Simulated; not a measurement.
Mn, simple cubic: geometry optimisation

The calculation used DFT, LDA (PW92), plane waves (420 eV) with PAW, scalar-relativistic. (PAW data from PBE, frozen cores regenerated.)

k-point mesh 12×12×12, Fermi-Dirac smearing 0.05 eV, starting moments 3.00, -3.00 μB. Cell and atoms relax.

Starting structure:

```yaml
crystal:
  lattice:
    - [0.0, 2.3324620846, 2.3324620846]
    - [2.3324620846, 0.0, 2.3324620846]
    - [2.3324620846, 2.3324620846, 0.0]
  atoms:
    - { symbol: Mn, position: [0.0, 0.0, 0.0], spin: 3.0 }
    - { symbol: Mn, position: [0.5, 0.5, 0.5], spin: -3.0 }
hamiltonian:
  xc: lda
  pseudopotentials:
    kind: paw
    paw:
      Mn: "pseudopotentials/Mn.paw"
basis:
  ecutwfc: 420
  fft_grid_basis: typed
kpoints:
  mp_grid: { grid: [12, 12, 12], shift: [0, 0, 0] }
magnetization:
  spin_polarized: true
scf:
  occupations: { method: fermi_dirac, width: 0.05 }
relax:
  max_steps: 60
  f_tol: 0.01
  cell: {}
```

**Question.** What cell does the relaxation end in?

**Answer.** Pm-3m (spin ignored) with a = 2.262 Å; 11.57 Å³ per atom against 12.69 at the start (-8.8 %).

**Question.** How much energy does the relaxation gain?

**Answer.** 47.0 meV per atom.

Path of the relaxation (the plane waves are chosen anew near the end, which can shift the energy a little):

| step | E − E(final) (meV/atom) | V (Å³/atom) | P (GPa) | max force (eV/Å) |
| --- | --- | --- | --- | --- |
| 0 | 47.05 | 12.689 | -12.27 | 0.000 |
| 1 | 14.24 | 12.163 | -7.36 | 0.000 |
| 2 | 0.22 | 11.453 | 1.65 | 0.000 |
| 3 | -0.31 | 11.572 | -0.06 | 0.000 |
| 4 | -0.32 | 11.568 | 0.00 | 0.000 |
| 5 | 0.00 | 11.568 | -0.03 | 0.000 |

**Question.** Which magnetic state does it end in?

**Answer.** antiferromagnetic, largest moment 1.41 μB in the atomic sphere; moments 1.41, -1.41 μB.

Time and hardware: the run behind this (2 atoms in its input) took 11 s on 2 threads (processor not recorded). The program was a development build.
